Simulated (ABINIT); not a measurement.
CoP:

```
CELL_PARAMETERS angstrom
0.00000 2.31079 2.31079
2.31079 0.00000 2.31079
2.31079 2.31079 0.00000
ATOMIC_POSITIONS crystal
Co 0.50000 0.50000 0.50000
P 0.00000 0.00000 0.00000
```

The cell was built by a generator and needn't be a form met in nature.

```yaml
Program: ABINIT 10.8.3 (patched build)
Task: relaxation of cell and atoms
Functional: PBEsol
Potentials_or_basis: unnamed-code PAW PBE default generated set, frozen core
Cutoff: 435 eV
k_mesh: 8 × 8 × 8
Occupations: fermi-dirac, width 0.05 eV
Spin: collinear spin, ferromagnetic start
Starting_moments: "[2.0, 0.0] μB"
Hubbard_terms: Co d U = 8 eV, J = 0.9 eV
```

At the start: pressure 11.6 GPa; volume 12.34 Å³/atom.

**Question.** How do energy, volume and symmetry change on relaxing?

**Answer.** Over 5 steps the energy falls by 44.9 meV/atom and the volume is 13.74 Å³/atom (+11.4 %); space group Fm-3m (No. 225, to 0.05 Å); moment 1.04 μB per cell.

The path:
| step | energy change (eV) | largest force (eV/Å) | pressure (GPa) | volume (Å³) |
| --- | --- | --- | --- | --- |
| 1 | 0.0000 | 0.0000 | 11.57 | 24.68 |
| 2 | -0.0508 | 0.0000 | 7.00 | 25.56 |
| 3 | -0.0884 | 0.0000 | 1.19 | 27.09 |
| 4 | -0.0898 | 0.0000 | 0.14 | 27.44 |
| 5 | -0.0899 | 0.0000 | 0.00 | 27.48 |

Final structure:
```
Co P
1.0
     0.00000    2.39523    2.39523
     2.39523    0.00000    2.39523
     2.39523    2.39523    0.00000
Co P
1 1
Cartesian
  2.3952 2.3952 2.3952
  0.0000 0.0000 0.0000
```

Caveat: Libxc's GGAs can fail where the two spin gradients oppose each other; the atomic spheres overlap; the PAW data sets were made with another functional, which shifts forces and pressure a little; a cell with one magnetic atom can't hold antiferromagnetic order, which such compounds often take; the U is typed as a test and isn't derived for this compound.

Timing: the PBEsol+U cell relaxation behind this (2 atoms in its input) took 11 min of wall time on one thread of Arm Neoverse V1. Launch command: `abinit run.abi > log 2>&1`. The host was shared with other jobs.
